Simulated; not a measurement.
# AlPt3: the cost of one run

Program: an electronic-structure code. Level of theory: DFT PBE, scalar-relativistic, plane waves, PAW. These are calculated values, not measurements.

## (1) Starting point

The structure is cubic, space group Pm-3m (No. 221). Conventional cell: a = 4.050 Å, b = 4.050 Å, c = 4.050 Å, α = 90.00°, β = 90.00°, γ = 90.00°. Al (site symmetry m-3m) is surrounded by 6 Pt at 2.02 Å. Pt (site symmetry 4/mmm) has 2 Al at 2.02 Å as nearest neighbours.

As a file:

```
CELL_PARAMETERS angstrom
4.04976 0.00000 0.00000
0.00000 4.04976 0.00000
0.00000 0.00000 4.04976
ATOMIC_POSITIONS crystal
Al 0.00000 0.00000 0.00000
Pt 0.50000 0.00000 0.00000
Pt 0.00000 0.50000 0.00000
Pt 0.00000 0.00000 0.50000
```

This is candidate A: ReO3 type (Pm-3m, No. 221).

(A quick probe on a coarse mesh, which set the mesh and smearing, is not shown.)

## (3) Coarse relaxation (candidate A)

Contents of input.yaml:

```yaml
crystal:
  lattice:
    - [4.0497574073, 0.0, 0.0]
    - [0.0, 4.0497574073, 0.0]
    - [0.0, 0.0, 4.0497574073]
  atoms:
    - { symbol: Al, position: [0.0, 0.0, 0.0] }
    - { symbol: Pt, position: [0.5, 0.0, 0.0] }
    - { symbol: Pt, position: [0.0, 0.5, 0.0] }
    - { symbol: Pt, position: [0.0, 0.0, 0.5] }
basis:
  ecutwfc: 420
kpoints:
  mp_grid: { grid: [4, 4, 4] }
hamiltonian:
  xc: pbe
scf:
  occupations: { method: gaussian, width: 0.1 }
  lower_state_search: "off"
output:
  forces: true
  stress: true
  eigenvalues: true
relax:
  adjacent_minimum: "off"
  f_tol: 0.04
  max_steps: 70
  cell: { stress_tol: 0.4 }
```

Run with:

```console
dft run input.yaml --threads 1 --pin off --max-ram 2560MiB --backend cpu --events-out ev --progress --plain --runs-dir out
```

Q: Estimate wall time and peak memory on 1 thread of Arm Neoverse V2, shared host.

About 14 s, with a peak of 0.34 GiB.
